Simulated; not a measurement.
A crystal relaxed with r2SCAN has space group Amm2 (No. 38) and a = 3.649 Å, b = 8.808 Å, c = 8.325 Å.

```json
{"atom": "Y", "site": "4e", "x": "0.5000", "y": "0.6914", "z": "0.0053"}
{"atom": "Sc", "site": "2a", "x": "0.0000", "y": "0.0000", "z": "0.2073"}
{"atom": "Xx", "site": "2b", "x": "0.5000", "y": "0.0000", "z": "0.3026"}
{"atom": "Xx", "site": "4d", "x": "0.0000", "y": "0.8420", "z": "0.0399"}
{"atom": "Xx", "site": "4e", "x": "0.5000", "y": "0.3375", "z": "0.2768"}
{"atom": "Y", "site": "2a", "x": "0.0000", "y": "0.5000", "z": "0.3117"}
{"atom": "Xx", "site": "2a", "x": "0.0000", "y": "0.0000", "z": "0.5345"}
```

With r2SCAN the valence top lies at Δ₀–Γ (0.34 of the way from Δ₀) and the conduction bottom at S–R (0.98 of the way from S), 4.43 eV higher; the smallest vertical gap, at Γ, is 4.65 eV. The HSE06 gap is indirect, 5.50 eV (Δ₀–Γ (0.34 of the way from Δ₀) to R), below the direct gap of 5.71 eV at Γ. Meshes: r2SCAN 4×8×4, HSE06 4×4×4. r2SCAN's ε∞ is a tensor with principal values 4.0, 4.1, 4.2.

**Question.** Which element is Xx?
A. Se
B. Te
C. S
D. O

**Answer.** D. Xx is O: Y3ScO6 on the sites of A-La2O3 (relaxed group Amm2). Y has 7 O at 2.27–2.50 Å; Sc has 4 O at 1.97–1.99 Å; O has 2 Sc at 1.99 Å and 2 Y at 2.38 Å; O has 1 Sc at 1.97 Å and 3 Y at 2.27–2.35 Å; O has 4 Y at 2.27–2.34 Å; Y has 7 O at 2.31–2.35 Å; O has 5 Y at 2.31–2.50 Å.

No spin polarisation and no zero-point or thermal motion; the cell was built from a prototype and may be hypothetical.

Where an edge lies off the special points, it is a point of the mesh or the k point where a search put PBE's edge or least direct gap, reused for the other functionals, whose own edges may lie a little apart.

The meshes of the hybrids are coarse, so their gaps aren't converged to the digits shown.

Run times: 7 timed runs behind this (inputs of 10 atoms) needed 20 s to 5 min of wall time each (median 2.9 min), on 4 threads of Arm Neoverse V1. Among them: PBE band structure, 20 s; r2SCAN single point, 21 s; r2SCAN relaxation, 2.2 min; PBE relaxation, 2.9 min; HSE06 single point, 5 min. Launch command: `dft run input.yaml --threads 4 --pin off --max-ram 6451MiB --backend cpu --events-out ev --progress --plain --runs-dir out`. Each time covers all that its run computed. The hosts were shared, and the program was a development build.
